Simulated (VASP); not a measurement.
Mg3C:

```xyz
4
Lattice="4.1610 0.0000 0.0000 -2.0805 3.6035 0.0000 0.0000 0.0000 4.3915" Properties=species:S:1:pos:R:3 pbc="T T T"
Mg    0.0000    0.0000    2.1957
Mg    0.0000    2.4023    0.0000
Mg    2.0805    1.2012    0.0000
C     0.0000    0.0000    0.0000
```

The cell was built by a generator and needn't be a form met in nature.

The cell isn't the ideal one: species swapped into the Li3N type (P6/mmm, No. 191).

| Quantity | Value |
| --- | --- |
| Program | VASP 6.6.1 |
| Task | relaxation of cell and atoms |
| Functional | PBE |
| Potentials or basis | VASP PAW PBE potentials, release 64 (Mg, C) |
| Cutoff | 600 eV |
| k mesh | 6 × 6 × 4 |
| Occupations | gaussian, width 0.1 eV |
| Spin | no spin polarisation |

At the start: pressure 4.7 GPa; volume 16.46 Å³/atom.

How do energy, volume and symmetry change on relaxing?

Over 6 steps the energy falls by 37.8 meV/atom and the volume is 18.08 Å³/atom (+9.9 %); space group P6/mmm (No. 191, to 0.05 Å).

Step by step:
| step | energy change (eV) | largest force (eV/Å) | pressure (GPa) | volume (Å³) |
| --- | --- | --- | --- | --- |
| 1 | 0.0000 | 0.0000 | 4.75 | 65.85 |
| 2 | -0.1169 | 0.0000 | 0.69 | 70.59 |
| 3 | -0.1293 | 0.0000 | -1.24 | 73.60 |
| 4 | -0.1300 | 0.0000 | -0.92 | 73.06 |
| 5 | -0.1486 | 0.0000 | -0.31 | 72.57 |
| 6 | -0.1511 | 0.0000 | 0.03 | 72.34 |

Final structure:
```
Mg C
1.0
     4.40785    0.00000    0.00000
    -2.20393    3.81731    0.00000
     0.00000    0.00000    4.29915
Mg C
3 1
Cartesian
  0.0000 0.0000 2.1496
  0.0000 2.5449 0.0000
  2.2039 1.2724 0.0000
  0.0000 0.0000 0.0000
```

Run time: the PBE cell relaxation behind this (4 atoms in its input) took 36 s (wall time) on one MPI rank of Intel Xeon 6975P-C (Granite Rapids). Launch command: `mpirun -np 1 vasp_std > vasp.out`. The host was shared, so the time is rough.
